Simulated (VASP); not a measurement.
GdSe, 2 atoms in the cell. Symmetry: F-43m, No. 216, cubic system. Conventional cell: a = 6.376 Å, b = 6.376 Å, c = 6.376 Å, α = 90.00°, β = 90.00°, γ = 90.00°. Around Gd (site symmetry -43m) lie 4 Se at 2.76 Å. Se (site symmetry -43m) has 4 Gd at 2.76 Å as nearest neighbours. The cell comes from a database or a generator and needn't be the stable form of this composition.

- Program: VASP 6.6.1
- Task: single point
- Functional: PBEsol
- Potentials or basis: VASP PAW PBE potentials, release 64 (Gd, Se)
- Cutoff: 520 eV
- k mesh: 5 × 5 × 5
- Occupations: gaussian, width 0.05 eV
- Spin: collinear spin, random start
- Starting moments: [5.22, 0.0] μB
- Hubbard terms: Gd f U = 4 eV
- Further INCAR settings: ALGO = Normal; EDIFF = 1e-06

Potentials or basis: VASP PAW PBE potentials, release 64 (Gd, Se).

Command:

```console
$ cat potpaw_PBE.64/Gd/POTCAR potpaw_PBE.64/Se/POTCAR > POTCAR
$ mpirun -np 1 vasp_std > vasp.out
```

Hardware: 1 thread of Intel(R) Xeon(R) 6975P-C (Granite Rapids), on a shared host.

Task: Estimate the wall time of this run.

Result: Run time: 39 s on 1 thread of Intel(R) Xeon(R) 6975P-C (Granite Rapids), on a shared host, peak memory 0.25 GiB. Counts: scf iterations 24, k points 10.
